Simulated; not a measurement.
# HfH3Cl: competing structures

Level of theory: DFT PBE, scalar-relativistic, plane waves, PAW. All cells share a 420 eV cutoff and Γ-centred k meshes spaced at most about 0.3 Å⁻¹ (about 0.25 or finer for metals, 2π included). No spin polarisation.

Formation energies are uncorrected and refer to the elements' standard structures at the same level (Cl₂, H₂ as molecules).

All energies are static (0 K, no zero-point motion). The comparison covers the computed candidates alone. Weakly bound directions are ill-defined at this level, which has no dispersion term (P-3m1, P4mm at 12.1 Å³/atom, P1, Cmcm at 15.3 Å³/atom), and this can change margins and order among such cells. Spin–orbit coupling, which can matter for Hf, is left out. Kohn–Sham gaps at this level usually fall short of measured ones. With hydrogen, zero-point motion can shift formation energies by some tens of meV/atom.

Invented guesses were relaxed alike, and ends that match in structure were merged. ΔE counts from the first row. Coordination counts Cl or H atoms around Hf (for each partner element, those within 1.25 times its shortest distance or 1.15 times the sum of covalent radii, where it is the nearest in units of that sum or under 1.3; a plus sign parts groups by distance over the sum of covalent radii). The ends were matched against large subsets of the Crystallography Open Database and the Materials Project, so a missing match doesn't prove that a structure is unreported.

| # | reached from | type and space group | atoms | Å³/atom | coordination | ΔE (meV/atom) | gap on mesh (eV) | in databases |
| --- | --- | --- | --- | --- | --- | --- | --- | --- |
| 1 | a cell proposed by chemical analogy | P-3m1 (No. 164) | 10 | 12.3 | Hf 1+10 | 0 | 0.00 | no match |
| 2 | a relaxed cell, shaken at random and relaxed again | P4mm (No. 99) | 5 | 12.1 | Hf 9 | 42 | 2.12 | no match |
| 3 | TlHgF3 type (P1) | P1 (No. 1) | 5 | 15.8 | Hf 8 | 48 | 1.98 | no match |
| 4 | TiPbO3 type (P4mm) | P4mm (No. 99) | 5 | 10.4 | Hf 10 | 57 | 1.18 | no match |
| 5 | a cell proposed by chemical analogy | Cmcm (No. 63) | 10 | 15.3 | Hf 8 | 77 | 0.00 | no match |
| 6 | TaAgS3 type (Cmcm) | Cmcm (No. 63) | 10 | 10.7 | Hf 10 | 134 | 0.33 | no match |

The lowest: Space group P-3m1 (No. 164), trigonal, a = 3.439 Å, c = 11.988 Å. Around Hf lie 7 H at 1.99–2.16 Å, 3 H at 2.32 Å and 1 Cl at 2.34 Å; around H on its first site lie 1 H at 1.86 Å, 1 Hf at 2.16 Å, 6 H at 2.21–2.26 Å and 3 Hf at 2.32 Å; H on its second site is surrounded by 1 H at 1.86 Å, 3 Hf at 2.09 Å, 3 H at 2.13 Å and 3 Cl at 2.60 Å; H on its third site is surrounded by 3 Hf at 1.99 Å, 3 H at 2.13 Å and 3 H at 2.26 Å; Cl has 1 Hf at 2.34 Å and 3 H at 2.60 Å. Its energy over the elements is −0.53 eV/atom. Whether it is stable depends on the other phases of the system, which aren't compared here. An observed structure of this formula, if there is one, may be missing.

Space group P-3m1 (No. 164). a = 3.439 Å, b = 3.439 Å, c = 11.988 Å, α = 90.00°, β = 90.00°, γ = 120.00°
| atom | site | symmetry | x | y | z |
| --- | --- | --- | --- | --- | --- |
| Hf | 2d | 3m. | 0.3333 | 0.6667 | 0.1399 |
| H | 2d | 3m. | 0.3333 | 0.6667 | 0.9599 |
| H | 2d | 3m. | 0.3333 | 0.6667 | 0.8048 |
| H | 2c | 3m. | 0.0000 | 0.0000 | 0.8697 |
| Cl | 2d | 3m. | 0.3333 | 0.6667 | 0.3354 |

The second: Space group P4mm (No. 99), tetragonal, a = 3.375 Å, c = 5.296 Å. Around Hf lie 1 H at 1.79 Å, 4 H at 1.92 Å and 4 Cl at 2.78 Å; H on a site of symmetry 2mm is surrounded by 2 H at 1.90 Å, 2 Hf at 1.92 Å, 4 H at 2.39 Å and 2 Cl at 2.90 Å; H on a site of symmetry 4mm is surrounded by 1 Hf at 1.79 Å, 4 H at 1.90 Å and 4 Cl at 3.16 Å; Cl has 4 Hf at 2.78 Å, 4 H at 2.90 Å and 4 H at 3.16 Å. Counting Cl or H atoms around Hf, the first has Hf 1+10 and the second has Hf 9. Cells relaxed within their symmetry can be saddle points.

```
CELL_PARAMETERS angstrom
3.37536 0.00000 0.00000
0.00000 3.37536 0.00000
0.00000 0.00000 5.29621
ATOMIC_POSITIONS crystal
Hf 0.00000 0.00000 0.62127
H 0.50000 0.00000 0.44725
H 0.00000 0.50000 0.44725
H 0.00000 0.00000 0.28289
Cl 0.50000 0.50000 0.89153
```

Some types were kept out of the candidates beforehand, so the set may lack a known form.
